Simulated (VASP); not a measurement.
The system is TaTi.

```
Ti Ta
1.0
     2.84513    0.00000    0.00000
    -1.42256    2.46395    0.00000
     0.00000    0.00000    4.40745
Ti Ta
1 1
Direct
  0.00000 0.00000 0.50000
  0.66667 0.33333 0.00000
```

The cell was built by a generator and needn't be a form met in nature.

```yaml
Program: VASP 6.6.1
Task: relaxation of cell and atoms
Functional: PBE
Potentials_or_basis: VASP PAW PBE potentials, release 64 (Ti_sv, Ta_pv)
Cutoff: 520 eV
k_mesh: 8 × 8 × 5
Occupations: gaussian, width 0.15 eV
Spin: no spin polarisation
```

At the start: pressure 30.0 GPa; volume 15.45 Å³/atom.

Q: Where does the relaxation end?

A: Over 9 steps the energy falls by 247.9 meV/atom and the volume is 18.03 Å³/atom (+16.7 %); space group P-6m2 (No. 187, to 0.05 Å).

Step by step:
```
step  energy change (eV)  largest force (eV/Å)  pressure (GPa)  volume (Å³)
   1              0.0000                0.0000           30.00        30.90
   2              0.5250                0.0000          -46.57        45.69
   3             -0.4253                0.0000           -7.13        37.98
   4             -0.4640                0.0000           -1.94        36.41
   5             -0.4646                0.0000            0.10        36.03
   6             -0.4648                0.0000           -0.09        36.15
   7             -0.4646                0.0000           -0.49        36.28
   8             -0.4895                0.0000           -0.49        36.19
   9             -0.4957                0.0000            0.28        36.06
```

Final structure:
```
Ti Ta
1.0
     2.90887    0.00000    0.00000
    -1.45444    2.51916    0.00000
     0.00000    0.00000    4.92086
Ti Ta
1 1
Direct
  0.00000 0.00000 0.50000
  0.66667 0.33333 0.00000
```

Caveat: the volume moved by over 15 % at a fixed basis, so the end points are rough.

The PBE cell relaxation behind this (2 atoms in its input) took 44 s on one MPI rank of Intel Xeon 6975P-C (Granite Rapids). Command: `mpirun -np 1 vasp_std > vasp.out`. The host was shared with other jobs.
